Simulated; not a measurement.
# NaTaN2: a listed cell, distorted in several ways

Computed with an electronic-structure code (DFT PBE, scalar-relativistic, plane waves, PAW, unless a step's input says otherwise).

## (1) The starting structure

The structure is trigonal, space group R-3m (No. 166). The conventional cell has a = 3.125 Å, b = 3.125 Å, c = 16.896 Å, α = 90.00°, β = 90.00°, γ = 120.00°. Around Na (site symmetry -3m) lie 6 N at 2.50 Å. Ta (site symmetry -3m) has 6 N at 2.11 Å as nearest neighbours. N (site symmetry 3m) is surrounded by 3 Ta at 2.11 Å and 3 Na at 2.50 Å.

Structure file:

```
Na Ta N
1.0
     1.56231    0.90200    5.63193
    -1.56231    0.90200    5.63193
     0.00000   -1.80401    5.63193
Na Ta N
1 1 2
Direct
  0.50000 0.50000 0.50000
  0.00000 0.00000 0.00000
  0.73118 0.73118 0.73118
  0.26882 0.26882 0.26882
```

The structure comes from the Materials Project (structure only).

## (2) A distortion that keeps the symmetry

Against the listed cell: strain xx, yy, zz, yz, xz, xy = -4.7, -4.7, +1.3, +0.0, +0.0, +0.0 %; atoms moved by 0.03 Å root mean square, at most 0.04 Å.

input.yaml

```yaml
crystal:
  lattice:
    - [1.4895884622, 0.8600142996, 5.707679717]
    - [-1.4895884622, 0.8600142996, 5.707679717]
    - [0.0, -1.7200285993, 5.707679717]
  atoms:
    - { symbol: Na, position: [0.5, 0.5, 0.5] }
    - { symbol: Ta, position: [0.0, 0.0, 0.0] }
    - { symbol: "N", position: [0.7286677463, 0.7286677463, 0.7286677463] }
    - { symbol: "N", position: [0.2713322537, 0.2713322537, 0.2713322537] }
basis:
  ecutwfc: 420
kpoints:
  mp_grid: { grid: [12, 12, 12] }
hamiltonian:
  xc: pbe
scf:
  occupations: { method: gaussian, width: 0.02 }
output:
  forces: true
  stress: true
  eigenvalues: true
```

What time and memory should one allow on 1 thread of an x86-64 CPU, shared host?

About 7.7 s, with a peak of 0.48 GiB.
